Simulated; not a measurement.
Guessed and relaxed cells of Al4B3P

The cell of Al4B3P is invented: species swapped into a database cell of CrNi3Sb4 (P-3m1, No. 164), with P on the Cr sites, B on the Ni sites and Al on the Sb sites. Lengths were set from tabulated atomic sizes, so they are only a guess.

start.xyz

```xyz
8
Lattice="3.4692 0.0000 0.0000 -1.7346 3.0044 0.0000 0.0000 0.0000 9.1278" Properties=species:S:1:pos:R:3 pbc="T T T"
Al    1.7346    1.0015    3.2788
Al    1.7346    1.0015    8.0212
Al    0.0000    2.0030    5.8489
Al    0.0000    2.0030    1.1065
B     0.0000    0.0000    0.0000
B     0.0000    0.0000    6.8693
B     0.0000    0.0000    2.2584
P     0.0000    0.0000    4.5639
```

These are results of DFT PBE, scalar-relativistic, plane waves, PAW, not measurements. Cutoff 420 eV, Gaussian smearing, Γ-centred meshes. Cell and atoms relax first on a coarse mesh, the cell is then made exact in the group found at 0.06 to 0.08 Å, and last on a converged mesh; the steps can't lower the symmetry of their start. No spin polarisation.

end.xyz

```xyz
8
Lattice="3.5093 0.0000 0.0000 -1.7547 3.0392 0.0000 0.0000 0.0000 9.6093" Properties=species:S:1:pos:R:3 pbc="T T T"
Al    1.7547    1.0131    3.2240
Al    1.7547    1.0131    8.3984
Al    0.0000    2.0261    6.3853
Al    0.0000    2.0261    1.2109
B     0.0000    0.0000    0.0000
B     0.0000    0.0000    7.8736
B     0.0000    0.0000    1.7357
P     0.0000    0.0000    4.8047
```

The symmetry stays P-3m1 (No. 164). The volume per atom grows by 7.7 %, from 11.9 to 12.8 Å³. The shortest distance goes from 2.25 Å (Al–B) to 1.74 Å (B–B).

For Al4B3P, the volume per atom is 12.81 Å³. The density is 2.78 g/cm³, the energy over the elements is +0.12 eV/atom and the gap on the 12×12×4 mesh of the 8-atom cell is 0 eV (a metal).

Formation energies are uncorrected and refer to the elements' standard structures at the same level. The references include black phosphorus. It can't be a ground state, since the elements alone are lower.

The last run used Gaussian smearing of 0.10 eV. The reference form of P is held partly by dispersion forces, which this level lacks. A later test with randomly moved atoms led to a structure 68 meV/atom lower, so this end is a saddle point or a shallow minimum. Another cell of the same search, in P-3m1, lies 97 meV/atom lower, so this cell isn't the stable form at this level.

Timing: 3 of the runs behind this (PBE cell relaxation; inputs of 8 to 16 atoms) took 20 s to 2.1 min of wall time each, on one thread of Arm Neoverse V1. Launch command: `dft run input.yaml --threads 1 --pin off --max-ram 2560MiB --backend cpu --events-out ev --progress --plain --runs-dir out`. The hosts were shared, so the times are rough. The program was a development build.
